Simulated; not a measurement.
This run works on a generated trial structure, not on a known crystal.

Input and command of a plane-wave DFT calculation:

```yaml
crystal:
  lattice:
    - [2.8785733653, -1.6291633297, 0.0133430713]
    - [2.8785733653, 1.6291633297, 0.0133430713]
    - [-2.3184725212, 0.0, 11.4965043338]
  atoms:
    - { symbol: Sn, position: [0.0, 0.0, 0.5] }
    - { symbol: Sn, position: [0.6311126874, 0.6311126874, 0.8685396546] }
    - { symbol: Sn, position: [0.3688873126, 0.3688873126, 0.1314603454] }
    - { symbol: F, position: [0.9235780221, 0.9235780221, 0.3029062807] }
    - { symbol: F, position: [0.0764219779, 0.0764219779, 0.6970937193] }
basis:
  ecutwfc: 500
kpoints:
  mp_grid: { grid: [12, 12, 4] }
hamiltonian:
  xc: r2scan
scf:
  occupations: { method: gaussian, width: 0.1 }
output:
  forces: true
  stress: true
  eigenvalues: true
```

```bash
dft run input.yaml --threads 1 --pin off --max-ram 2560MiB --backend cpu --events-out ev --progress --plain --runs-dir out
```

Processor: Intel(R) Xeon(R) Platinum 8259CL CPU @ 2.50GHz (Skylake/Cascade Lake), 1 thread, on a host shared with other jobs.

Task: Estimate time, memory and problem size.

Result: About 71 s, peak memory 0.99 GiB. It solves 34 bands at 164 k points (after reduction by symmetry) with about 2699 plane waves, in 8 SCF iterations.
